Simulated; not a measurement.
The system is WC.

```
W C
1.0
     1.64035   -2.11804    0.00000
     1.64035    2.11804    0.00000
     0.00000    0.00000    4.30942
W C
1 1
Direct
  0.50000 0.50000 0.50000
  0.00000 0.00000 0.00000
```

The cell was built by a generator and needn't be a form met in nature.

- Program: an electronic-structure code
- Task: relaxation of cell and atoms
- Functional: HSE06
- Potentials or basis: built-in PAW
- Cutoff: 420 eV (not typed: the program's choice for these potentials)
- k mesh: 5 × 5 × 3
- Occupations: fermi-dirac, width 0.05 eV
- Spin: no spin polarisation

At the start: volume 14.97 Å³/atom.

Where does the relaxation end?

It ends after 18 steps and the volume is 11.15 Å³/atom (-25.5 %); space group Cmmm (No. 65, to 0.05 Å).

The path:
```csv
step,energy change (eV),largest force (eV/Å),volume (Å³)
1,0.0000,0.0000,29.94
2,-0.8920,0.0000,27.66
3,-1.7541,0.0000,25.77
4,-2.5489,0.0000,24.15
5,-3.2721,0.0000,22.67
6,-3.7536,0.0000,21.61
7,-4.0310,0.0000,21.48
8,-4.2709,0.0000,21.41
9,-4.2948,0.0000,22.54
10,-4.3003,0.0000,22.22
11,-4.3028,0.0000,22.23
12,-4.3029,0.0000,22.22
13,-4.3029,0.0000,22.22
14,-4.3062,0.0000,22.22
15,-4.3064,0.0000,22.27
16,-4.3065,0.0000,22.30
17,-4.3065,0.0000,22.31
18,-4.3066,0.0000,22.31
```

Final structure:
```xyz
2
Lattice="1.5140 -2.4892 0.0000 1.5140 2.4892 0.0000 0.0000 0.0000 2.9595" Properties=species:S:1:pos:R:3 pbc="T T T"
W     1.5140    0.0000    1.4797
C     0.0000    0.0000    0.0000
```

Caveat: the k mesh is coarse (spacing up to 0.49 Å⁻¹), so the values aren't converged, least of all with exact exchange; the volume moved by over 15 %; the plane-wave basis is chosen anew once the cell has moved, so the energies of steps on either side of that aren't comparable; the PAW data sets come from PBE, with cores solved anew for the run's functional, which leaves a small shift of forces and pressure.

Run time: the HSE06 cell relaxation behind this (2 atoms in its input) took 3 min (wall time) on one NVIDIA H100 GPU, with 2 threads of AMD EPYC 7R13 (Zen 3). The host was shared, and the program was a development build.
